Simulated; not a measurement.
**Relaxing an invented Mg5O structure**

All numbers below come from DFT PBE, scalar-relativistic, plane waves, PAW. Cutoff 420 eV, Gaussian smearing, Γ-centred meshes. Cell and atoms relax first on a coarse mesh, the cell is then made exact in the group found at 0.06 to 0.08 Å, and last on a converged mesh; the steps can't lower the symmetry of their start. No spin polarisation.

This trial cell of Mg5O was written down by chemical analogy (P3m1, No. 156). Its size is a guess.

```
CELL_PARAMETERS angstrom
3.15000 0.00000 0.00000
-1.57500 2.72798 0.00000
0.00000 0.00000 12.00000
ATOMIC_POSITIONS crystal
Mg 0.00000 0.00000 0.00000
Mg 0.33333 0.66667 0.23500
Mg 0.66667 0.33333 0.81000
Mg 0.00000 0.00000 0.43000
Mg 0.33333 0.66667 0.62000
O 0.33333 0.66667 0.06500
```

The zero of energy is the elements' standard structures at the same level (O₂ as a molecule); no fitted shifts are applied.

Task: Which structure results?

Result: The symmetry stays P3m1 (No. 156). The volume per atom grows by 16.5 %, from 17.2 to 20.0 Å³. The shortest distance goes from 1.98 Å (Mg–O) to 1.99 Å (Mg–O). Conventional cell: a = 3.240 Å, c = 13.213 Å. Mg on its first site has 3 O at 1.99 Å and 12 Mg at 3.24–3.43 Å; Mg on its second site is surrounded by 1 O at 2.00 Å and 12 Mg at 3.13–3.27 Å; Mg on its third site is surrounded by 12 Mg at 3.20–3.43 Å; around Mg on its fourth site lie 12 Mg at 3.13–3.24 Å; around O lie 4 Mg at 1.99–2.00 Å; 1 more site not described.

```yaml
crystal:
  lattice:
    - [3.23994, 0.00000, 0.00000]
    - [-1.61997, 2.80587, 0.00000]
    - [0.00000, 0.00000, 13.21298]
  atoms:
    - { symbol: Mg, position: [0.00000, 0.00000, 0.02370] }
    - { symbol: Mg, position: [0.33333, 0.66667, 0.22702] }
    - { symbol: Mg, position: [0.66667, 0.33333, 0.80654] }
    - { symbol: Mg, position: [0.00000, 0.00000, 0.41664] }
    - { symbol: Mg, position: [0.33333, 0.66667, 0.61038] }
    - { symbol: O, position: [0.33333, 0.66667, 0.07572] }
```

Task: How does it come out in energy, and is it a metal?

Result: The formation energy is −0.76 eV/atom. The gap on the 12×12×4 mesh of the 6-atom cell is 0 eV (a metal).

The last run used Gaussian smearing of 0.10 eV. A later test with randomly moved atoms came back to the same energy, though modes that don't fit the test's cell weren't probed. Another cell of the same search, in P-3m1, lies 46 meV/atom lower, so this cell isn't the stable form at this level.

Wall-clock times, where recorded: PBE single point (2 runs, 6 atoms), 9.3 to 9.4 s each; PBE cell relaxation (3 runs, 6 to 12 atoms), 12 to 58 s each. They ran on one thread of Intel Xeon 6975P-C (Granite Rapids). Launch command: `dft run input.yaml --threads 1 --pin off --max-ram 2560MiB --backend cpu --events-out ev --progress --plain --runs-dir out`. Each time covers all that its run computed. The hosts were shared, so the times are rough. The program was a development build.
